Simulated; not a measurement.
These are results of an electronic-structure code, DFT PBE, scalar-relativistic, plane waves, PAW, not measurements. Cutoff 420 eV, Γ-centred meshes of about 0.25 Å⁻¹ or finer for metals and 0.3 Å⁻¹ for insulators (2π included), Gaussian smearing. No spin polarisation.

Relaxed structures of W₂CN₄, with energies over the first row. Coordination counts N atoms around C and W (those within 1.25 times the shortest such distance or 1.15 times the sum of covalent radii; a plus sign parts nearer from farther groups; a slash parts the counts of unlike sites).

```csv
#,form,sites,V (Å³/atom),coordination,ΔE (meV/atom)
1,Fd-3m,W 16d; C 8a; N 32e,8.9,"W 6, C 4",0
2,Pm,"W 1a, 1b; C 1b; N 1a, 1b, 1a, 1b",12.8,"W 4+1/6, C 2",100
```

A further structure, relaxed alike:

```
W C N
1.0
     2.95812    0.00000    0.00000
    -1.47906    2.56181    0.00000
     0.00000    0.00000   10.96165
W C N
2 1 4
Direct
  0.33333 0.66667 0.75169
  0.33333 0.66667 0.24831
  0.00000 0.00000 0.00000
  0.00000 0.00000 0.65626
  0.00000 0.00000 0.88549
  0.00000 0.00000 0.11451
  0.00000 0.00000 0.34375
```

**Question.** Where does it fall in the ranking, and at what energy?

**Answer.** It is the highest, 133 meV/atom above row 1, with space group P-6m2 (No. 187) and 11.9 Å³/atom. Counting N atoms around C and W, this cell has W 3+3, C 2 and row 1 has W 6, C 4. Around W lie 3 N at 2.00 Å, 3 N at 2.25 Å and 6 W at 2.96 Å; around C lie 2 N at 1.26 Å; around N on its first site lie 3 W at 2.00 Å; N on its second site is surrounded by 1 C at 1.26 Å and 3 W at 2.25 Å.

Even the lowest cell shown lies +0.04 eV/atom against the elements' standard structures at this level. No dispersion correction is applied, so the spacing and binding between layers, chains or molecules are poorly described (P-6m2), and this can change margins and order among such cells. Spin–orbit coupling, which can matter for W, is left out. Cells relaxed within their symmetry can be saddle points. Some candidate types were left out of the draw beforehand, so a known form may be missing.

Wall time of the runs, where recorded: PBE phonon run, 5 min on 3 threads; PBE cell relaxation (3 runs, 7 to 14 atoms), 75 s to 8 min each on one thread. They ran on AMD EPYC 7R43 (Zen 3). Launch command of the longest: `dft run input.yaml --threads 1 --pin off --max-ram 2560MiB --backend cpu --events-out ev --progress --plain --runs-dir out`. The times give a sense of scale, and aren't a controlled comparison. The hosts were shared, so the times are rough. The program was a development build.
